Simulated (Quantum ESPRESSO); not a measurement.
# Co(0001), 5 layers against a metal electrode, stepped through the charge of the slab, part 2 of 4

Aim: how the results for Co(0001), 5 layers against a metal electrode change with the charge of the slab.

Quantum ESPRESSO 7.5; plane-wave DFT, PBE, GBRV ultrasoft pseudopotentials.

So far. Step 2 (Relaxing cell and ions of the reference):  The last row is no step: it is a fresh SCF in the final cell with a new plane-wave basis, +2 meV from the row before.

## (3) Relaxing the ions of the reference

What the set-up leaves free in this member is relaxed.

System of this step: Co(0001), 5 layers. The cell holds 5 atoms: 5 Co. Cell: a = 2.491 Å, b = 2.491 Å, c = 22.921 Å, α = 90.0°, β = 90.0°, γ = 60.0°. It derives from Co. Vacuum lies along c.

The input, ref.relax.in:

```
&control
  prefix = 'ref.relax'
  outdir = './out'
  pseudo_dir = './pseudo'
  nstep = 40
  forc_conv_thr = 0.001
  calculation = 'relax'
/
&system
  ibrav = 0
  nat = 5
  ntyp = 1
  ecutwfc = 40
  ecutrho = 200
  occupations = 'smearing'
  smearing = 'mv'
  degauss = 0.02
  nspin = 2
  starting_magnetization(1) = 0.28
/
&electrons
  conv_thr = 1e-08
  mixing_beta = 0.4
  electron_maxstep = 120
  mixing_mode = 'local-TF'
/
&ions
/
ATOMIC_SPECIES
  Co  58.9332  co_pbe_v1.2.uspp.F.UPF
CELL_PARAMETERS angstrom
  2.49074828400000 0.00000000000000 0.00000000000000
  1.24537414200000 2.15705128837650 0.00000000000000
  0.00000000000000 0.00000000000000 22.92105502787525
ATOMIC_POSITIONS crystal
  Co  0.000000000000 0.000000000000 0.324079915515
  Co  0.666666666700 0.666666666700 0.412039957757
  Co  0.000000000000 0.000000000000 0.500000000000 0 0 0
  Co  0.666666666700 0.666666666700 0.587960042243
  Co  0.000000000000 0.000000000000 0.675920084485
K_POINTS automatic
  12 12 1 0 0 0
```

Launch:

```
OMP_NUM_THREADS=1 mpirun -n 4 pw.x -nk 4 -in ref.relax.in > ref.relax.out
```

The program printed:

```text
[banner, memory and clock lines left out]
Program PWSCF v.7.5 starts

          URL

     Message from routine setup:
     using ibrav=0 with symmetry is DISCOURAGED, use correct ibrav instead

     G-vector sticks info

     bravais-lattice index     =            0
     lattice parameter (alat)  =       4.7068  a.u.
     unit-cell volume          =     831.0392 (a.u.)^3
     number of atoms/cell      =            5
     number of atomic types    =            1
     number of electrons       =        85.00
     number of Kohn-Sham states=           52
     kinetic-energy cutoff     =      40.0000  Ry
     charge density cutoff     =     200.0000  Ry
     scf convergence threshold =      1.0E-08
     mixing beta               =       0.4000
     number of iterations used =            8  local-TF  mixing
     energy convergence thresh.=      1.0E-04
     force convergence thresh. =      1.0E-03
     Exchange-correlation= SLA  PW   PBE  PBE
                           (   1   4   3   4   0   0   0)
     nstep                     =           40

     celldm(1)=   4.706832  celldm(2)=   0.000000  celldm(3)=   0.000000
     celldm(4)=   0.000000  celldm(5)=   0.000000  celldm(6)=   0.000000

     crystal axes: (cart. coord. in units of alat)
               a(1) = (   1.000000   0.000000   0.000000 )
               a(2) = (   0.500000   0.866025   0.000000 )
               a(3) = (   0.000000   0.000000   9.202477 )

     reciprocal axes: (cart. coord. in units 2 pi/alat)
               b(1) = (  1.000000 -0.577350  0.000000 )
               b(2) = (  0.000000  1.154701  0.000000 )
               b(3) = (  0.000000  0.000000  0.108666 )

     PseudoPot. # 1 for Co read from file:
     ./pseudo/co_pbe_v1.2.uspp.F.UPF
     Pseudo is Ultrasoft + core correction, Zval = 17.0
     Generated by new atomic code, or converted to UPF format
     Using radial grid of  863 points,  6 beta functions with:
                l(1) =   0
                l(2) =   0
                l(3) =   1
                l(4) =   1
                l(5) =   2
                l(6) =   2
     Q(r) pseudized with  8 coefficients,  rinner =    1.200   1.200   1.200
                                                       1.200   1.200

     atomic species   valence    mass     pseudopotential
     Co               17.00    58.93320     Co( 1.00)

     Starting magnetic structure
     atomic species   magnetization
     Co              0.280

     12 Sym. Ops. (no inversion) found

   Cartesian axes

     site n.     atom                  positions (alat units)
         1        Co     tau(   1) = (   0.0000000   0.0000000   2.9823381  )
         2        Co     tau(   2) = (   1.0000000   0.5773503   3.7917884  )
         3        Co     tau(   3) = (   0.0000000   0.0000000   4.6012387  )
         4        Co     tau(   4) = (   1.0000000   0.5773503   5.4106891  )
         5        Co     tau(   5) = (   0.0000000   0.0000000   6.2201394  )

     number of k points=    19  Marzari-Vanderbilt smearing, width (Ry)=  0.0200
                       cart. coord. in units 2pi/alat
        k(    1) = (   0.0000000   0.0000000   0.0000000), wk =   0.0069444
        k(    2) = (   0.0000000   0.0962250   0.0000000), wk =   0.0416667
        k(    3) = (   0.0000000   0.1924501   0.0000000), wk =   0.0416667
        k(    4) = (   0.0000000   0.2886751   0.0000000), wk =   0.0416667
        k(    5) = (   0.0000000   0.3849002   0.0000000), wk =   0.0416667
        k(    6) = (   0.0000000   0.4811252   0.0000000), wk =   0.0416667
        k(    7) = (   0.0000000  -0.5773503   0.0000000), wk =   0.0208333
        k(    8) = (   0.0833333   0.1443376   0.0000000), wk =   0.0416667
        k(    9) = (   0.0833333   0.2405626   0.0000000), wk =   0.0833333
        k(   10) = (   0.0833333   0.3367877   0.0000000), wk =   0.0833333
        k(   11) = (   0.0833333   0.4330127   0.0000000), wk =   0.0833333
        k(   12) = (   0.0833333  -0.6254628   0.0000000), wk =   0.0833333
        k(   13) = (   0.1666667   0.2886751   0.0000000), wk =   0.0416667
        k(   14) = (   0.1666667   0.3849002   0.0000000), wk =   0.0833333
        k(   15) = (   0.1666667  -0.6735753   0.0000000), wk =   0.0833333
        k(   16) = (   0.1666667  -0.5773503   0.0000000), wk =   0.0416667
        k(   17) = (   0.2500000  -0.7216878   0.0000000), wk =   0.0416667
        k(   18) = (   0.2500000  -0.6254628   0.0000000), wk =   0.0833333
        k(   19) = (   0.3333333  -0.5773503   0.0000000), wk =   0.0138889

     Dense  grid:    39819 G-vectors     FFT dimensions: (  24,  24, 200)

     Smooth grid:    28579 G-vectors     FFT dimensions: (  20,  20, 180)

     Check: negative core charge=   -0.000033
     Generating pointlists ...
     new r_m :   0.4101 (alat units)  1.9304 (a.u.) for type    1

     Initial potential from superposition of free atoms

     starting charge      80.0000, renormalised to      85.0000

     negative rho (up, down):  5.899E-05 3.318E-05
     Starting wfcs are   65 randomized atomic wfcs

     per-process dynamical memory:    71.5 Mb

     Self-consistent Calculation

     iteration #  1     ecut=    40.00 Ry     beta= 0.40
     Davidson diagonalization with overlap
     ethr =  1.00E-02,  avg # of iterations =  8.3

     negative rho (up, down):  5.961E-02 3.569E-02

     total energy              =   -1481.63463729 Ry
     estimated scf accuracy    <     174.06208732 Ry

     total magnetization       =     8.34 Bohr mag/cell
     absolute magnetization    =     8.92 Bohr mag/cell

     iteration #  2     ecut=    40.00 Ry     beta= 0.40
     Davidson diagonalization with overlap
     ethr =  1.00E-02,  avg # of iterations =  5.9

     negative rho (up, down):  2.239E-02 1.251E-02

     total energy              =   -1492.08677532 Ry
     estimated scf accuracy    <       2.75207119 Ry

     total magnetization       =    10.56 Bohr mag/cell
     absolute magnetization    =    11.25 Bohr mag/cell

     iteration #  3     ecut=    40.00 Ry     beta= 0.40
     Davidson diagonalization with overlap
     ethr =  3.24E-03,  avg # of iterations =  2.5

     negative rho (up, down):  6.052E-03 2.976E-03

     total energy              =   -1492.32271093 Ry
     estimated scf accuracy    <       0.52939517 Ry

     total magnetization       =     9.39 Bohr mag/cell
     absolute magnetization    =    10.25 Bohr mag/cell

     iteration #  4     ecut=    40.00 Ry     beta= 0.40
     Davidson diagonalization with overlap
     ethr =  6.23E-04,  avg # of iterations =  3.6

[...]
k = 0.0833 0.3368 0.0000 (  3549 PWs)   bands (ev):

   -90.8465 -90.8423 -90.8122 -90.7463 -90.7463 -54.1931 -54.1835 -54.1596
   -54.1250 -54.0742 -54.0378 -54.0284 -54.0221 -54.0036 -54.0031 -53.9749
   -53.9647 -53.9619 -53.8839 -53.8838  -0.6606  -0.1370   0.5851   1.1390
     1.1399   1.4472   1.8047   1.9055   1.9333   2.4761   2.4838   2.6147
     2.7510   2.8943   3.0113   3.0643   3.1618   3.4752   3.6354   3.8708
     3.9067   4.0737   4.1836   4.3057   4.3467   4.4380   4.6169   4.9678
     6.4652   8.4982  10.3154  12.3007

          k = 0.0833 0.4330 0.0000 (  3553 PWs)   bands (ev):

   -90.8366 -90.8342 -90.8065 -90.7395 -90.7395 -54.2037 -54.1994 -54.1675
   -54.1651 -54.1003 -54.0585 -54.0452 -54.0394 -54.0260 -54.0132 -53.9988
   -53.9931 -53.9756 -53.8976 -53.8974   0.1737   0.3346   0.6544   0.9006
     0.9873   1.3200   1.6423   1.7435   1.8618   2.4761   2.7508   2.7879
     2.8764   3.0212   3.1436   3.4988   3.5616   3.7421   4.0246   4.0899
     4.1667   4.4228   4.4336   4.5382   4.5851   5.1169   5.2218   5.9945
     7.6685   9.7335  12.1059  12.9002

          k = 0.0833-0.6255 0.0000 (  3562 PWs)   bands (ev):

   -90.8308 -90.8295 -90.8033 -90.7355 -90.7355 -54.2280 -54.2194 -54.1899
   -54.1532 -54.1137 -54.0727 -54.0515 -54.0448 -54.0370 -54.0166 -54.0119
   -54.0107 -53.9827 -53.9054 -53.9053   0.3815   0.4257   0.6766   0.7560
     0.9061   1.2353   1.5448   1.6539   1.8454   2.4448   2.6665   2.8089
     3.0413   3.2402   3.3410   3.5952   4.0146   4.0904   4.1302   4.4132
     4.4621   4.4729   4.5821   4.6883   4.7046   6.4021   6.5554   7.3286
     8.4544   9.1917  12.1968  12.3547

          k = 0.1667 0.2887 0.0000 (  3557 PWs)   bands (ev):

   -90.8481 -90.8436 -90.8131 -90.7474 -90.7474 -54.1959 -54.1810 -54.1498
   -54.1131 -54.0636 -54.0381 -54.0358 -54.0199 -54.0012 -53.9929 -53.9764
   -53.9571 -53.9557 -53.8878 -53.8878  -0.7840  -0.1933   0.6411   1.3078
     1.3198   1.5587   1.7481   1.9120   1.9807   2.3438   2.3472   2.4127
     2.4926   2.7334   2.8105   3.1424   3.1544   3.4379   3.4673   3.7832
     3.8527   4.0718   4.1784   4.3125   4.3733   4.4244   4.6446   5.0009
     6.3763   8.3489  10.0811  12.1042

          k = 0.1667 0.3849 0.0000 (  3557 PWs)   bands (ev):

   -90.8382 -90.8355 -90.8073 -90.7405 -90.7405 -54.1855 -54.1844 -54.1667
   -54.1521 -54.0877 -54.0587 -54.0579 -54.0422 -54.0129 -54.0094 -54.0020
   -53.9829 -53.9775 -53.9091 -53.9091   0.2040   0.4717   0.8246   1.0948
     1.3022   1.5492   1.6814   1.8614   1.9790   2.3445   2.3909   2.5244
     2.6853   2.8596   2.8879   3.0150   3.0854   3.4125   3.7283   3.9304
     3.9304   4.3634   4.3851   4.5391   4.6034   5.2065   5.4080   6.0822
     7.6199   9.6942  11.7727  13.4816

          k = 0.1667-0.6736 0.0000 (  3545 PWs)   bands (ev):

   -90.8308 -90.8295 -90.8033 -90.7355 -90.7355 -54.2081 -54.1988 -54.1751
   -54.1488 -54.1054 -54.0770 -54.0669 -54.0567 -54.0313 -54.0203 -54.0121
   -54.0043 -53.9894 -53.9250 -53.9249   0.6386   0.6916   0.9567   0.9773
     1.1341   1.4221   1.7186   1.8063   1.8642   2.3319   2.4558   2.6668
     2.8339   2.8895   3.1914   3.3015   3.3509   3.5243   3.9420   4.1062
     4.1090   4.3743   4.4349   4.6796   4.6858   6.4325   6.7839   7.6486
     9.0559  10.5271  12.7159  12.9130

          k = 0.1667-0.5774 0.0000 (  3542 PWs)   bands (ev):

   -90.8280 -90.8273 -90.8019 -90.7336 -90.7336 -54.2172 -54.2075 -54.1815
   -54.1414 -54.1123 -54.0841 -54.0696 -54.0602 -54.0336 -54.0305 -54.0162
   -54.0104 -53.9935 -53.9309 -53.9307   0.6566   0.6978   0.9472   0.9725
     1.1478   1.3854   1.7224   1.7922   1.8369   2.3045   2.4714   2.6305
     2.8916   2.9034   3.2902   3.5050   3.5824   3.5841   3.9990   4.2896
     4.2928   4.3675   4.4488   4.6219   4.6424   7.7583   8.1369   8.7460
     9.1745   9.2302  12.3789  12.6212

          k = 0.2500-0.7217 0.0000 (  3551 PWs)   bands (ev):

   -90.8308 -90.8295 -90.8033 -90.7355 -90.7355 -54.1951 -54.1834 -54.1699
   -54.1473 -54.1016 -54.0883 -54.0767 -54.0546 -54.0331 -54.0191 -54.0107
   -53.9984 -53.9914 -53.9380 -53.9374   0.9229   0.9328   0.9717   1.0234
     1.4292   1.5612   1.6020   1.8389   2.0631   2.2367   2.3304   2.5510
     2.7799   2.8279   2.8842   2.9119   3.1043   3.3356   3.8514   3.9079
     4.0213   4.3274   4.4296   4.6848   4.6956   6.4675   6.8686   7.7627
     9.2542  11.1545  13.4901  13.8818

          k = 0.2500-0.6255 0.0000 (  3540 PWs)   bands (ev):

   -90.8264 -90.8260 -90.8010 -90.7326 -90.7326 -54.1973 -54.1841 -54.1698
   -54.1314 -54.1227 -54.1111 -54.0780 -54.0610 -54.0513 -54.0251 -54.0113
   -54.0067 -53.9994 -53.9584 -53.9566   0.9824   1.0028   1.1805   1.3104
     1.3655   1.5635   1.6431   1.8170   1.9452   2.2682   2.3344   2.4749
     2.7580   2.7608   3.0021   3.0228   3.2757   3.4285   3.8545   4.1280
     4.1337   4.2864   4.3685   4.5966   4.6004   8.2179   8.7671   9.6659
    10.5497  10.6956  12.7409  12.9578

          k = 0.3333-0.5774 0.0000 (  3549 PWs)   bands (ev):

   -90.8248 -90.8248 -90.8002 -90.7315 -90.7315 -54.1845 -54.1653 -54.1586
   -54.1507 -54.1341 -54.1208 -54.0805 -54.0646 -54.0599 -54.0247 -54.0075
   -54.0014 -54.0008 -53.9808 -53.9738   1.0767   1.2871   1.4032   1.4201
     1.4275   1.5787   1.6928   1.7080   1.7106   2.3670   2.4247   2.4524
     2.7539   2.7548   2.7754   2.7815   3.3331   3.4194   3.8305   4.1326
     4.1449   4.2423   4.4046   4.4373   4.5171  10.1390  10.6731  10.7286
    10.8662  11.0723  11.3780  11.4760

 ------ SPIN DOWN ----------

          k = 0.0000 0.0000 0.0000 (  3579 PWs)   bands (ev):

   -88.4636 -88.4463 -88.4251 -88.3055 -88.3054 -51.9350 -51.8538 -51.7285
   -51.6484 -51.6484 -51.6352 -51.6352 -51.6157 -51.6157 -51.5948 -51.5777
   -51.5037 -51.5037 -51.5037 -51.5037  -3.2997  -2.4117  -0.9774   0.4125
     1.0713   4.0247   4.0338   4.4414   4.4743   4.4743   4.4789   4.4838
     4.4838   4.6283   4.6283   4.7583   4.7583   4.8792   4.8792   5.2198
     5.5564   5.5564   5.5701   5.8971   5.8971   6.2601   6.2601   6.5108
     6.5108   6.5726   6.5726   9.5212

          k = 0.0000 0.0962 0.0000 (  3577 PWs)   bands (ev):

   -88.4604 -88.4436 -88.4230 -88.3031 -88.3031 -51.9286 -51.8508 -51.7324
   -51.6656 -51.6537 -51.6486 -51.6396 -51.6384 -51.6192 -51.5894 -51.5790
   -51.5203 -51.5198 -51.5077 -51.5077  -3.0575  -2.1784  -0.7567   0.6231
     1.2587   3.8246   3.9419   4.2638   4.3438   4.4280   4.5133   4.5556
     4.5810   4.5915   4.7383   4.7569   4.8049   4.8470   4.9889   5.1127
     5.1347   5.5062   5.5650   5.8636   5.9329   6.2434   6.3851   6.5198
     6.6009   6.8893   7.2976   9.7458

          k = 0.0000 0.1925 0.0000 (  3542 PWs)   bands (ev):

   -88.4516 -88.4362 -88.4176 -88.2966 -88.2966 -51.9107 -51.8448 -51.7527
   -51.7121 -51.6866 -51.6753 -51.6677 -51.6518 -51.6289 -51.5892 -51.5871
   -51.5629 -51.5591 -51.5187 -51.5187  -2.3547  -1.5093  -0.1405   1.1948
     1.7535   3.4056   3.6844   3.9353   4.0407   4.1980   4.2165   4.4316
     4.6033   4.7998   4.8365   4.8653   4.8700   5.0124   5.0548   5.1478
     5.2936   5.4954   5.5985   5.8298   6.0658   6.2112   6.5349   6.6585
     6.7332   7.6896   8.5403  10.4123

          k = 0.0000 0.2887 0.0000 (  3530 PWs)   bands (ev):

   -88.4392 -88.4262 -88.4104 -88.2877 -88.2877 -51.8869 -51.8478 -51.7995
   -51.7750 -51.7393 -51.6961 -51.6865 -51.6684 -51.6425 -51.6284 -51.6256
   -51.5832 -51.5809 -51.5337 -51.5336  -1.2755  -0.5173   0.6913   1.8567
     2.2762   3.0227   3.3785   3.6046   3.6086   4.0418   4.0552   4.3699
     4.5017   4.6625   4.7673   4.8763   5.0130   5.2855   5.5025   5.5302
     5.7219   5.7728   5.8185   5.9959   6.2320   6.3073   6.5504   6.7104
     7.2582   8.6698   9.9747  11.5001

          k = 0.0000 0.3849 0.0000 (  3550 PWs)   bands (ev):

   -88.4261 -88.4161 -88.4039 -88.2788 -88.2788 -51.8817 -51.8777 -51.8370
   -51.8368 -51.7723 -51.7232 -51.7050 -51.6850 -51.6759 -51.6619 -51.6564
   -51.5887 -51.5877 -51.54
[key lines of the parts left out:]
total energy              =   -1492.33866713 Ry
total magnetization       =     8.69 Bohr mag/cell
the Fermi energy is     5.4583 ev
convergence has been achieved in  14 iterations
```

The job ended after 3.4 min (4 MPI ranks of Arm Neoverse V1, shared host; peak memory 0.56 GiB; 14 min of CPU time).

Step by step:

```csv
step,energy less that of the first step (eV),largest force (eV/Å)
1,0.0000,0.3565
2,-0.0074,0.2651
3,-0.0130,0.1510
4,-0.0163,0.0256
5,-0.0163,0.0204
```

The atoms that moved most (Å):

```csv
atom,dx,dy,dz,length
Co4,0.000,0.000,0.027,0.027
Co2,0.000,0.000,-0.027,0.027
Co1,0.000,0.000,0.023,0.023
Co5,0.000,0.000,-0.023,0.023
```

The relaxed structure:

```cif
data_structure
_symmetry_space_group_name_H-M 'P 1'
_symmetry_Int_Tables_number 1
_cell_length_a 2.4907
_cell_length_b 2.4907
_cell_length_c 22.9211
_cell_angle_alpha 90.000
_cell_angle_beta 90.000
_cell_angle_gamma 60.000
_cell_volume 123.15
loop_
_atom_site_label
_atom_site_type_symbol
_atom_site_fract_x
_atom_site_fract_y
_atom_site_fract_z
_atom_site_occupancy
Co1 Co 0.00000 0.00000 0.32509 1
Co2 Co 0.66667 0.66667 0.41088 1
Co3 Co 0.00000 0.00000 0.50000 1
Co4 Co 0.66667 0.66667 0.58912 1
Co5 Co 0.00000 0.00000 0.67491 1
```

The relaxation lowers the energy by 3 meV an atom. On the free atoms the largest force ends at 0.020 eV/Å.

Numbers from this step:

| Quantity | Value |
| --- | --- |
| free energy | -20304.3020 eV |
| Fermi energy | 5.463 eV |
| magnetization | 8.69 μB |
| absolute magnetization | 9.56 μB |
| site moments | 1.850, 1.792, 1.779, 1.792, 1.850 μB |

(Continued in part 3 of 4.)

[Logs are printed without paths, hosts, clocks, repeated set-up lines and the standing remarks that a program may print on its own settings, such as how far it seeks lower states.]

[Hosts, paths, dates, database ids (printed as entryN), source tags and the programs' standing remarks are cut or masked in the printed files.]

[Maps of the electrostatic potential energy from the unnamed code leave out the sawtooth potential of an applied field or a dipole correction, so their vacuum need not be flat; planar profiles and work functions include it.]
